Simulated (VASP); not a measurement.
# Settings for ZnS: band gap

ZnS, F-43m (no. 216), 2 atoms in the cell. Becke-Johnson (c = 1); PAW potentials Zn, S (PBE set). VASP 6.6.1.

Wanted: smallest gap over path and mesh within 0.02 eV; direct gap, path and mesh within 0.02 eV.

POSCAR:
```
ZnS
1.0
    0.0000000000      2.7020000000      2.7020000000
    2.7020000000      0.0000000000      2.7020000000
    2.7020000000      2.7020000000      0.0000000000
Zn S
1 1
Direct
    0.7500000000      0.7500000000      0.7500000000
    0.0000000000      0.0000000000      0.0000000000
```

The series start from ENCUT (eV): 520; k mesh: 6 x 6 x 6; PREC: Accurate; LASPH: yes; EDIFF (eV): 1e-6; mixing and start: Broyden, LMIXTAU. Each series keeps the choices made before it, and each single choice may use up half of a tolerance. Times cover all steps of a run.

## ENCUT (eV)

| ENCUT (eV) | Smallest gap over path and mesh (eV) | Direct gap, path and mesh (eV) | Time (s) |
|---|---|---|---|
| 300 | 2.608 | 2.608 | 9.3 |
| 350 | 2.610 | 2.610 | 9.5 |
| 400 | 2.608 | 2.608 | 13 |
| 450 | 2.605 | 2.605 | 13 |
| 520 | 2.605 | 2.605 | 13 |
| 600 | 2.604 | 2.604 | 15 |
| 700 | 2.600 | 2.600 | 22 |
| 800 (reference) | 2.597 | 2.597 | 19 |

Chosen: 450, the loosest value from which every tighter one stays within half of the tolerance.

## k mesh

| k mesh | Smallest gap over path and mesh (eV) | Direct gap, path and mesh (eV) | Time (s) |
|---|---|---|---|
| 4 x 4 x 4 | 2.601 | 2.601 | 11 |
| 6 x 6 x 6 | 2.605 | 2.605 | 13 |
| 8 x 8 x 8 | 2.606 | 2.606 | 14 |
| 10 x 10 x 10 (reference) | 2.606 | 2.606 | 16 |

Chosen: 4 x 4 x 4.

## PREC

| PREC | Smallest gap over path and mesh (eV) | Direct gap, path and mesh (eV) | Time (s) |
|---|---|---|---|
| Low | 2.654 | 2.654 | 8.2 |
| Normal | 2.606 | 2.606 | 7.4 |
| Accurate (reference) | 2.601 | 2.601 | 11 |

Chosen: Normal.

## LASPH

| LASPH | Smallest gap over path and mesh (eV) | Direct gap, path and mesh (eV) | Time (s) |
|---|---|---|---|
| no | 2.603 | 2.603 | 4.6 |
| yes (reference) | 2.606 | 2.606 | 7.4 |

Chosen: no.

## EDIFF (eV)

| EDIFF (eV) | Smallest gap over path and mesh (eV) | Direct gap, path and mesh (eV) | Time (s) |
|---|---|---|---|
| 0.001 | 2.604 | 2.604 | 3.8 |
| 0.0001 | 2.604 | 2.604 | 3.9 |
| 1e-5 | 2.603 | 2.603 | 4.3 |
| 1e-6 | 2.603 | 2.603 | 4.6 |
| 1e-7 (reference) | 2.603 | 2.603 | 4.9 |

Chosen: 0.001.

## Mixing and start

| Mixing and start | Smallest gap over path and mesh (eV) | Direct gap, path and mesh (eV) | Time (s) |
|---|---|---|---|
| Broyden, LMIXTAU | 2.604 | 2.604 | 3.8 |
| LMIXTAU off | 2.603 | 2.603 | 3.8 |
| IMIX 1, AMIX 0.2 | 2.603 | 2.603 | 4.7 |
| IMIX 1, AMIX 0.4 | 2.603 | 2.603 | 4.2 |
| AMIX 0.2 | 2.602 | 2.603 | 4.1 |
| no PBE start | 2.607 | 2.608 | 4.3 |

Chosen: Broyden, LMIXTAU; no other choice that stays within half of the tolerance saves 30 % of the time.

## All choices together

| Input | Smallest gap over path and mesh (eV) | Direct gap, path and mesh (eV) | Time (s) |
|---|---|---|---|
| program defaults, coarse mesh (naive) | 2.615 | 2.615 | 2.6 |
| chosen settings | 2.604 | 2.604 | 3.8 |
| reference settings throughout | 2.598 | 2.598 | 31 |

The tolerance is met.

## The input

INCAR.step1:
```
  PREC = Normal
  ENCUT = 450
  EDIFF = 1E-5
  ISMEAR = 0
  SIGMA = 0.02
  LREAL = False
  LASPH = True
  GGA_COMPAT = False
  ALGO = Normal
  NELM = 150
  ISIF = 2
  LWAVE = True
  LCHARG = False
  GGA = PE
  NBANDS = 16
  KPAR = 4
```

INCAR.step2:
```
  PREC = Normal
  ENCUT = 450
  EDIFF = 0.001
  ISMEAR = 0
  SIGMA = 0.02
  LREAL = False
  LASPH = False
  GGA_COMPAT = False
  ALGO = Normal
  NELM = 300
  ISIF = 0
  LWAVE = False
  LCHARG = False
  ISTART = 1
  METAGGA = MBJ
  CMBJ = 1.0
  NBANDS = 16
  LMIXTAU = True
  KPAR = 4
```

KPOINTS:
```
Automatic mesh
0
Gamma
  4 4 4
  0 0 0
```

KPOINTS_OPT:
```
path GXWKGLUWLK,UX
4
line-mode
reciprocal
 0.0000000000  0.0000000000  0.0000000000  G
 0.5000000000  0.0000000000  0.5000000000  X

 0.5000000000  0.0000000000  0.5000000000  X
 0.5000000000  0.2500000000  0.7500000000  W

 0.5000000000  0.2500000000  0.7500000000  W
 0.3750000000  0.3750000000  0.7500000000  K

 0.3750000000  0.3750000000  0.7500000000  K
 0.0000000000  0.0000000000  0.0000000000  G

 0.0000000000  0.0000000000  0.0000000000  G
 0.5000000000  0.5000000000  0.5000000000  L

 0.5000000000  0.5000000000  0.5000000000  L
 0.6250000000  0.2500000000  0.6250000000  U

 0.6250000000  0.2500000000  0.6250000000  U
 0.5000000000  0.2500000000  0.7500000000  W

 0.5000000000  0.2500000000  0.7500000000  W
 0.5000000000  0.5000000000  0.5000000000  L

 0.5000000000  0.5000000000  0.5000000000  L
 0.3750000000  0.3750000000  0.7500000000  K

 0.6250000000  0.2500000000  0.6250000000  U
 0.5000000000  0.0000000000  0.5000000000  X
```

Commands (each step's output is kept before the next begins):
```
cat potpaw_PBE.64/Zn/POTCAR potpaw_PBE.64/S/POTCAR > POTCAR
cp INCAR.step1 INCAR
mpirun -np 4 vasp_std > vasp.out
cp INCAR.step2 INCAR
mpirun -np 4 vasp_std > vasp.out
```

The naive input happens to agree within the tolerance here, in 2.6 s.

Limits: With a threshold this loose another algorithm can end at slightly other gaps.

The chosen input took VASP 6.6.1 3.8 s on 4 cores (Intel Xeon 6975P-C (Granite Rapids)), a shared host.

## An input that fails: ICHARG 11

VASP's message: ERROR: charge density could not be read from file CHGCAR for ICHARG>10.

Changes against the starting input:
```
(step 2)
+ ICHARG = 11
```
